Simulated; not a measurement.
This guess for Hf₃ZrSe₈ is about to be relaxed.

```
Zr Hf Se
1.0
     3.73001    0.00000    0.00000
    -1.86500    3.23028    0.00000
     0.00000    0.00000   25.05459
Zr Hf Se
1 3 8
Direct
  0.00000 0.00000 0.00000
  0.00000 0.00000 0.25000
  0.00000 0.00000 0.50000
  0.00000 0.00000 0.75000
  0.66667 0.33333 0.18897
  0.66667 0.33333 0.43897
  0.66667 0.33333 0.68897
  0.66667 0.33333 0.93897
  0.33333 0.66667 0.06103
  0.33333 0.66667 0.31103
  0.33333 0.66667 0.56103
  0.33333 0.66667 0.81103
```

Level of theory: DFT PBE, scalar-relativistic, plane waves, PAW. Cutoff 420 eV, Gaussian smearing, Γ-centred meshes. Cell and atoms relax first on a coarse mesh and then on a converged one. In between, the cell is made exact in the group found at 0.06 Å. The steps can't lower the symmetry of their start. No spin polarisation.

A guess keeps its type if space group and coordination stay and the shape of the cell changes little (axis ratios within about 15 %, angles within 6°); the volume may change.

**Question.** Will the relaxed cell still be of the starting type?

**Answer.** It keeps its type. The symmetry stays P-3m1 (No. 164). The volume per atom grows by 14.7 %, from 25.2 to 28.8 Å³. The shortest distance goes from 2.64 Å (Hf–Se and Zr–Se) to 2.69 Å (Hf–Se). The ratio c/a of the conventional cell changes by a factor of 1.10. Counting neighbours within 15 % of an atom's shortest distance, the start has Hf 6, Se 3, Zr 6 and the end Hf 6, Se 3, Zr 6.

The last run used a 12×12×2 mesh (in the run's order of axes) for its 12-atom cell and Gaussian smearing of 0.02 eV. Weakly bound directions are ill-defined at this level, which has no dispersion term. Spin–orbit coupling, which can matter for Hf, is left out. Symmetry constrained the relaxation, so the result can be a saddle point.

Wall times with 12 atoms in the input, where recorded: PBE single point, 15 s; PBE cell relaxation (2 runs), 2.7 to 13 min each. They ran on one thread of Arm Neoverse V2. Launch command: `dft run input.yaml --threads 1 --pin off --max-ram 2560MiB --backend cpu --events-out ev --progress --plain --runs-dir out`. Each time covers all that its run computed. The hosts were shared, so the times are rough. The program was a development build.
